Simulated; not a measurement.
Space group Pm-3m (No. 221). a = 5.693 Å, b = 5.693 Å, c = 5.693 Å, α = 90.00°, β = 90.00°, γ = 90.00°
```
atom  site  symmetry       x       y       z
  Mg    1a      m-3m  0.0000  0.0000  0.0000
  Cd    3c    4/mm.m  0.5000  0.0000  0.5000
  Se    3d    4/mm.m  0.0000  0.5000  0.0000
  Se    1b      m-3m  0.5000  0.5000  0.5000
```

Equation of state of this MgCd₃Se₄ structure (not necessarily the ground state), with shape and atoms relaxed at each volume where symmetry leaves them free. It has no gap at any of these volumes. Theory: DFT PBE, scalar-relativistic, plane waves, PAW.

Settings: cutoff 420 eV, Γ-centred mesh 8×8×8 on the computed 8-atom cell, Gaussian smearing of 0.10 eV; no spin polarisation.

| V (Å³/atom) | E − E(largest V) (meV/atom) | P (GPa) |
| --- | --- | --- |
| 20.983 | 4.85 | 7.08 |
| 21.674 | -19.52 | 4.29 |
| 22.366 | -32.83 | 1.94 |
| 23.058 | -36.81 | -0.03 |
| 23.750 | -32.96 | -1.70 |
| 24.441 | -22.49 | -3.11 |
| 25.364 | 0.00 | -4.64 |

**Question.** Fit a third-order Birch–Murnaghan equation, E = E0 + (9V0B0/16)·[(x − 1)³B0' + (x − 1)²(6 − 4x)] with x = (V0/V)^(2/3), to E(V).

**Answer.** V0 = 23.04 Å³/atom, B0 = 61 GPa, B0' = 4.7.

Another cell of MgCd3Se4 relaxed alike, in P-43m, lies 125 meV/atom lower, so this cell isn't the stable form at this level.

The cell was found from a structure generator's guess, not taken from experiment.

Run times: of two of the runs behind this (PBE cell relaxation; inputs of 8 atoms), the shorter took 65 s of wall time and the longer 1.8 min, on one thread of Arm Neoverse V2. Launch command: `dft run input.yaml --threads 1 --pin off --max-ram 2560MiB --backend cpu --events-out ev --progress --plain --runs-dir out`. The hosts were shared, and the program was a development build.
